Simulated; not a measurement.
Molecular dynamics on a 2×2×1 supercell (16 atoms) of AgF (wurtzite), relaxed with r2SCAN. Forces come from PBEsol: Langevin thermostat and barostat (NPT), 2200 K, steps of 3 fs. Computed, non-magnetic; the trajectory is short and the cell small, so nothing here is a converged average. The structure comes from a prototype and may be hypothetical.

```yaml
crystal:
  lattice:
    - [6.1718577773, 0.0, 0.0]
    - [-3.0859288886, 5.3449856237, 0.0]
    - [0.0, 0.0, 7.4438726084]
  atoms:
    - { symbol: Ag, position: [0.1666666667, 0.3333333333, 0.0432209601] }
    - { symbol: Ag, position: [0.3333333333, 0.1666666667, 0.5432209601] }
    - { symbol: F, position: [0.1666666667, 0.3333333333, 0.3317790399] }
    - { symbol: F, position: [0.3333333333, 0.1666666667, 0.8317790399] }
    - { symbol: Ag, position: [0.1666666667, 0.8333333333, 0.0432209601] }
    - { symbol: Ag, position: [0.3333333333, 0.6666666667, 0.5432209601] }
    - { symbol: F, position: [0.1666666667, 0.8333333333, 0.3317790399] }
    - { symbol: F, position: [0.3333333333, 0.6666666667, 0.8317790399] }
    - { symbol: Ag, position: [0.6666666667, 0.3333333333, 0.0432209601] }
    - { symbol: Ag, position: [0.8333333333, 0.1666666667, 0.5432209601] }
    - { symbol: F, position: [0.6666666667, 0.3333333333, 0.3317790399] }
    - { symbol: F, position: [0.8333333333, 0.1666666667, 0.8317790399] }
    - { symbol: Ag, position: [0.6666666667, 0.8333333333, 0.0432209601] }
    - { symbol: Ag, position: [0.8333333333, 0.6666666667, 0.5432209601] }
    - { symbol: F, position: [0.6666666667, 0.8333333333, 0.3317790399] }
    - { symbol: F, position: [0.8333333333, 0.6666666667, 0.8317790399] }
kpoints:
  mp_grid: { grid: [3, 3, 2] }
hamiltonian:
  xc: pbesol
scf:
  occupations: { method: fermi_dirac, width: 0.19 }
md:
  ensemble: npt_langevin
  temperature: 2200
  timestep: 3.0
  n_steps: 40
  initial_velocities: maxwell_boltzmann
  seed: 1637
```

Run as `dft run input.yaml --threads 4 --pin off --max-ram 3686MiB --backend cpu --events-out ev --progress --plain --runs-dir out`. It ended after 7.6 min on 4 threads of AMD EPYC (Zen 3), with other jobs on the host, load about 0.9 per core; peak host memory 1.2 GiB.

```tsv
step	t (fs)	T (K)	free energy F from step 0 (meV/atom)	kinetic energy (meV/atom)	pressure (GPa)	volume (Å³/atom)	largest force (eV/Å)
0	0	2062	0.0	266.6	0.31	15.35	0.06
1	3	2106	2.3	272.2	0.45	15.35	0.32
2	6	2065	9.3	266.9	0.70	15.35	0.59
3	9	1930	20.5	249.5	1.07	15.36	0.89
4	12	1931	35.6	249.6	1.69	15.36	1.45
5	15	1682	53.0	217.4	2.12	15.37	2.18
6	18	1723	70.4	222.7	2.76	15.38	2.88
7	21	1492	85.4	192.8	2.98	15.39	3.40
8	24	1382	97.3	178.7	3.14	15.41	3.72
9	27	1526	105.4	197.3	3.37	15.43	3.46
10	30	1376	108.7	177.9	3.13	15.45	2.67
11	33	1580	109.8	204.3	3.05	15.48	2.20
12	36	1578	110.9	204.0	2.77	15.50	2.18
13	39	1489	112.3	192.5	2.40	15.53	2.10
14	42	1543	115.5	199.5	2.19	15.57	1.89
15	45	1654	121.5	213.8	2.11	15.61	1.93
16	48	1581	130.1	204.4	1.99	15.65	2.25
17	51	1692	141.7	218.8	2.21	15.67	2.72
18	54	1658	156.5	214.3	2.49	15.69	3.18
19	57	1764	172.7	228.0	2.99	15.71	3.57
20	60	1691	188.9	218.6	3.28	15.74	3.75
21	63	1369	203.1	177.0	3.23	15.76	4.66
22	66	1202	208.6	155.4	3.00	15.77	5.53
23	69	1235	200.7	159.6	2.53	15.79	5.31
24	72	1667	182.9	215.5	2.07	15.82	4.19
25	75	1832	164.7	236.8	1.29	15.85	2.80
26	78	1869	152.7	241.6	0.61	15.88	1.59
27	81	1664	148.3	215.1	-0.01	15.90	1.55
28	84	1644	149.0	212.5	-0.26	15.93	1.73
29	87	1453	154.0	187.9	-0.43	15.96	2.00
30	90	1379	161.2	178.2	-0.34	16.00	2.29
31	93	1267	168.3	163.7	-0.24	16.03	2.53
32	96	1233	173.8	159.3	-0.07	16.07	2.69
33	99	1225	177.6	158.4	0.08	16.11	2.79
34	102	1329	177.3	171.8	0.22	16.14	2.75
```

The temperature starts at 2062 K, is lowest at step 22 (1202 K, 66 fs) and ends at 1329 K. The thermostat hasn't had time to restore it. The atoms start on their lattice sites with kinetic energy alone, so much of it first passes into potential energy. The job's limit cut the run after 34 of 40 steps.

Positions (Å) and forces (eV/Å) at step 34:
```
cell (Å): 6.277 0.000 0.000; -3.138 5.436 0.000; 0.000 0.000 7.570
Ag   0.410   2.178   0.117     0.534   0.104   0.544
Ag   1.929   0.353   3.873    -0.733   0.516  -0.301
F   -0.150   2.382   2.664     0.164  -1.648  -1.640
F    1.989   1.637   5.483    -0.984  -1.311  -0.620
Ag  -1.662   4.071   0.290     0.139   0.131  -0.500
Ag   0.306   3.678   4.000     0.037   1.077   2.090
F   -1.784   4.415   2.358     0.108   0.618   0.447
F    0.108   4.835   5.987     0.279  -0.645   0.073
Ag   3.047   1.387   0.273    -0.107  -0.056  -0.036
Ag   4.797   0.902   4.406    -0.008  -0.080  -0.686
F    3.355   2.077   2.293    -0.699  -0.181   0.161
F    4.997   1.668   6.498    -0.088  -0.195  -0.351
Ag   1.841   4.725   0.322    -0.085  -0.593  -0.943
Ag   2.921   3.599   4.193     0.858  -0.002  -0.671
F    1.861   5.338   2.222    -0.184  -0.046   1.164
F    2.803   3.323   6.357     0.769   2.311   1.270
```
